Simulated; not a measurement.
Mg started on a Ca site and a Ca vacancy, 6.65 Å apart on the ideal sites in cubic perovskite CaTiO3, 39 atoms, charge 0

These are results of DFT, PBEsol, PAW, plane waves, not measurements.

Command:

```sh
dft run in.yaml --threads 8 --pin off --max-ram 118750MiB --runs-dir r --events-out ev --progress --plain --backend cuda --devices 0,
```

The input less its lattice and atoms:

```yaml
crystal:
  symmetry: { detect: false }
kpoints:
  mp_grid: { grid: [1, 1, 1], shift: [0.25, 0.25, 0.25] }
hamiltonian:
  xc: pbesol
scf:
  occupations: { method: fermi_dirac, width: 0.01 }
relax:
  f_tol: 0.03
  max_steps: 80
  escape_saddle: false
  adjacent_minimum: "off"
output:
  forces: true
  eigenvalues: true
  populations: true
```

Start:

```
Ca Mg Ti O
1.0
     7.68261    0.00000    0.00000
     0.00000    7.68261    0.00000
     0.00000    0.00000    7.68261
Ca Mg Ti O
6 1 8 24
Direct
  0.99905 0.00135 0.50210
  0.99657 0.49718 0.99771
  0.00389 0.50185 0.50405
  0.49581 0.99559 0.00065
  0.49577 0.99826 0.49698
  0.50185 0.49948 0.99692
  0.49865 0.50219 0.49912
  0.25060 0.25119 0.24751
  0.24676 0.24989 0.75185
  0.25311 0.74830 0.24901
  0.24817 0.75211 0.74944
  0.75259 0.25052 0.24804
  0.75066 0.24931 0.75361
  0.74707 0.75027 0.24748
  0.75239 0.74805 0.74923
  0.24541 0.25414 0.00278
  0.24938 0.24863 0.50011
  0.25169 0.75409 0.00019
  0.25067 0.75142 0.50610
  0.75044 0.24893 0.00295
  0.75300 0.24904 0.50401
  0.75335 0.74921 0.00316
  0.75079 0.75347 0.50754
  0.00052 0.25117 0.24736
  0.00158 0.25023 0.74932
  0.00191 0.74863 0.25037
  0.00052 0.75210 0.74933
  0.50162 0.24842 0.24960
  0.50113 0.24959 0.74884
  0.50555 0.74739 0.25265
  0.50206 0.75229 0.75281
  0.25045 0.99795 0.25393
  0.24587 0.00170 0.74833
  0.24851 0.49785 0.25140
  0.24934 0.50069 0.74984
  0.75102 0.99661 0.25286
  0.75103 0.99934 0.75039
  0.74703 0.50351 0.25030
  0.75093 0.50179 0.74751
```

Steps:

| step | energy less the first (eV) | largest force component (eV/Å) |
| --- | --- | --- |
| start | 0.000 | 1.692 |
| 1 | -0.842 | 0.745 |
| 2 | -0.995 | 0.275 |
| 3 | -1.034 | 0.142 |
| 4 | -1.080 | 0.189 |
| 5 | -1.171 | 0.270 |
| 6 | -1.350 | 0.370 |
| 7 | -1.792 | 0.431 |
| 8 | -2.487 | 0.316 |
| 9 | -2.749 | 0.605 |
| 10 | -3.090 | 0.352 |
| 11 | -3.182 | 0.510 |
| 12 | -3.271 | 0.437 |
| 13 | -3.329 | 0.263 |
| 14 | -3.352 | 0.139 |
| 15 | -3.359 | 0.032 |
| 16 | -3.359 | 0.011 |

A structure on the way, about -0.99 eV from the start:

```
Ca Mg Ti O
1.0
     7.68261    0.00000    0.00000
     0.00000    7.68261    0.00000
     0.00000    0.00000    7.68261
Ca Mg Ti O
6 1 8 24
Direct
  0.99715 0.99966 0.49840
  0.99764 0.49995 0.99949
  0.00090 0.49852 0.50164
  0.49729 0.99630 0.99779
  0.49969 0.00179 0.49796
  0.50191 0.49881 0.99586
  0.49902 0.49894 0.49980
  0.25007 0.25046 0.24820
  0.24661 0.24937 0.75152
  0.24877 0.75226 0.24891
  0.24816 0.75124 0.74974
  0.75244 0.24916 0.24760
  0.74960 0.24770 0.75070
  0.74812 0.75049 0.24621
  0.75141 0.74958 0.74810
  0.26228 0.26522 0.00122
  0.25456 0.25569 0.50075
  0.26456 0.73972 0.00203
  0.25865 0.74548 0.50239
  0.74005 0.26336 0.00070
  0.74559 0.25411 0.50062
  0.73901 0.73648 0.00176
  0.74725 0.74674 0.50228
  0.00007 0.26486 0.26123
  0.00013 0.26227 0.73979
  0.00148 0.73517 0.26462
  0.00083 0.73772 0.73966
  0.50081 0.25300 0.25530
  0.49989 0.25525 0.74563
  0.50091 0.74433 0.25884
  0.50039 0.74796 0.75090
  0.26227 0.99988 0.26581
  0.26140 0.00108 0.73989
  0.25650 0.50064 0.25692
  0.25637 0.50034 0.74676
  0.74031 0.99939 0.26159
  0.73759 0.00087 0.73981
  0.74292 0.49979 0.25986
  0.74410 0.50019 0.74511
```

End:

```xyz
39
Lattice="7.6826 0.0000 0.0000 0.0000 7.6826 0.0000 0.0000 0.0000 7.6826" Properties=species:S:1:pos:R:3 pbc="T T T"
Ca    7.5479    7.4808    3.8449
Ca    0.1311    3.9126    7.6431
Ca    7.5019    3.7289    3.8376
Ca    4.0011    0.0993    7.6596
Ca    3.7059    7.5745    3.7740
Ca    3.8943    3.9242    7.6159
Mg    3.4748    3.6660    3.3476
Ti    1.8261    1.8356    1.8292
Ti    1.8976    1.8836    5.7000
Ti    1.8468    5.7822    1.8313
Ti    1.9371    5.7140    5.6923
Ti    5.7539    1.8790    1.9196
Ti    5.7764    1.8824    5.7533
Ti    5.6966    5.7119    1.9045
Ti    5.7407    5.7436    5.7780
O     2.2199    1.6682    0.0311
O     1.8447    2.3861    3.8599
O     1.6760    5.9314    0.0185
O     2.4124    5.4183    3.8743
O     5.4860    2.1732    0.0623
O     6.1474    1.7134    3.8889
O     5.9677    5.3645    0.0709
O     5.5586    6.1052    3.9094
O     0.0099    2.3663    1.7724
O     0.0457    2.1936    5.9583
O     0.0172    5.4848    2.2740
O     0.0413    5.5696    5.4568
O     3.8435    1.6980    2.2516
O     3.8896    1.7390    5.5489
O     3.8604    6.1377    1.6609
O     3.8741    5.9766    6.1450
O     1.6824    0.0219    2.3428
O     1.8276    0.0135    5.3571
O     2.2699    3.8822    1.6438
O     2.1052    3.8569    6.1298
O     5.9665    0.0389    1.8188
O     5.9057    0.0087    6.0272
O     5.3321    3.8943    2.3739
O     5.6228    3.8547    5.5569
```

The run converged.

Time: 34 s of wall time on one NVIDIA GB300 with 8 processor threads, on a host shared with other runs; peak host memory 1.9 GiB.

(1) How much energy did the relaxation gain, and which atom moved most?

The run had no spin, and a state with a moment may lie lower. The one k point has no symmetry partners, which can distort the end along one axis.

Answers

(1) 3.36 eV in 16 steps, from a start with small random displacements (the gain also holds any tilting of the ideal host); atom 7 (Mg) moved 0.63 Å, the median atom 0.34 Å (drift of the whole cell removed).
